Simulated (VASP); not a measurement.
## A VASP 6.6.1 single-point calculation on CsI

INCAR

```
LASPH = .TRUE.
ISIF = 2
PREC = Accurate
ALGO = Damped
ISMEAR = -1
ENCUT = 520
NBANDS = 15
LWAVE = .FALSE.
LREAL = .FALSE.
TIME = 0.5
NELM = 80
NSW = 0
EDIFF = 1E-7
LCHARG = .FALSE.
SIGMA = 0.02
IBRION = -1
GGA = PE
```

KPOINTS

```
KPOINTS created by Atomic Simulation Environment
0
Gamma
6 6 6
0 0 0
```

POSCAR

```
Cs I
 1.0000000000000000
     0.0000000000000000    4.0368702800999996    4.0368702800999996
     4.0368702800999996    0.0000000000000000    4.0368702800999996
     4.0368702800999996    4.0368702800999996    0.0000000000000000
 Cs  I
   1   1
Cartesian
  0.0000000000000000  0.0000000000000000  0.0000000000000000
  4.0368702800999996  4.0368702800999996  4.0368702800999996
```

The recommended PBE PAW datasets give the neutral cell 16 valence electrons.

Command

```
mpirun -np 1 vasp_std
```

Task: How does this run end, and what does it give?

Result: It converged. Results: gap between bands v and c on the k mesh 3.70 eV; least direct gap on the k mesh 3.70 eV; pressure -0.5 GPa. Band v is the last that the valence electrons fill when counted band by band, and c is the next.

OSZICAR

```
N       E                     dE             d eps       ncg     rms           ort
DAV:   1     0.150273164734E+03    0.15027E+03   -0.59212E+03   240   0.892E+02
DAV:   2     0.471805709256E+02   -0.10309E+03   -0.93822E+02   240   0.193E+02
DAV:   3     0.101388015327E+02   -0.37042E+02   -0.34366E+02   240   0.116E+02
DAV:   4    -0.111017167643E+01   -0.11249E+02   -0.10525E+02   240   0.709E+01
DAV:   5    -0.431828202593E+01   -0.32081E+01   -0.31269E+01   240   0.353E+01
SDA:   6    -0.421258358378E+01    0.10570E+00   -0.16206E+01   240   0.324E+01   0.000E+00
DMP:   7    -0.518721321135E+01   -0.97463E+00   -0.37180E+00   240   0.529E+00   0.643E+00
DMP:   8    -0.538557450156E+01   -0.19836E+00   -0.11413E+00   240   0.221E+00   0.215E-01
DMP:   9    -0.544952921419E+01   -0.63955E-01   -0.39504E-01   240   0.739E-01   0.153E-01
DMP:  10    -0.547398035946E+01   -0.24451E-01   -0.18224E-01   240   0.312E-01   0.158E-01
DMP:  11    -0.548540461290E+01   -0.11424E-01   -0.53361E-02   240   0.780E-02   0.863E-02
DMP:  12    -0.548842034004E+01   -0.30157E-02   -0.14312E-02   240   0.244E-02   0.126E-02
DMP:  13    -0.548919507946E+01   -0.77474E-03   -0.40582E-03   240   0.741E-03   0.212E-03
DMP:  14    -0.548940046216E+01   -0.20538E-03   -0.14869E-03   240   0.294E-03   0.939E-05
DMP:  15    -0.548948915149E+01   -0.88689E-04   -0.62681E-04   240   0.106E-03   0.576E-04
DMP:  16    -0.548952570655E+01   -0.36555E-04   -0.17691E-04   240   0.289E-04   0.195E-04
DMP:  17    -0.548953600943E+01   -0.10303E-04   -0.69878E-05   240   0.123E-04   0.499E-05
DMP:  18    -0.548954052029E+01   -0.45109E-05   -0.28072E-05   240   0.426E-05   0.407E-05
DMP:  19    -0.548954222080E+01   -0.17005E-05   -0.86444E-06   240   0.126E-05   0.141E-05
DMP:  20    -0.548954273727E+01   -0.51647E-06   -0.28976E-06   240   0.439E-06   0.421E-06
DMP:  21    -0.548954292489E+01   -0.18762E-06   -0.88470E-07   240   0.130E-06   0.140E-06
DMP:  22    -0.548954298684E+01   -0.61947E-07   -0.27595E-07   240   0.443E-07   0.328E-07
   1 F= -.54895430E+01 E0= -.54895430E+01  d E =-.123549E-11
```

On sound settings PBE gives a gap of 3.70 eV on its mesh and a pressure of -0.5 GPa for the intended cell.

Time and hardware: the VASP run behind this (2 atoms in its input) took 40 s (wall time) on one MPI rank of Intel Xeon Platinum 8488C. The host was shared with other jobs, which can slow a run.
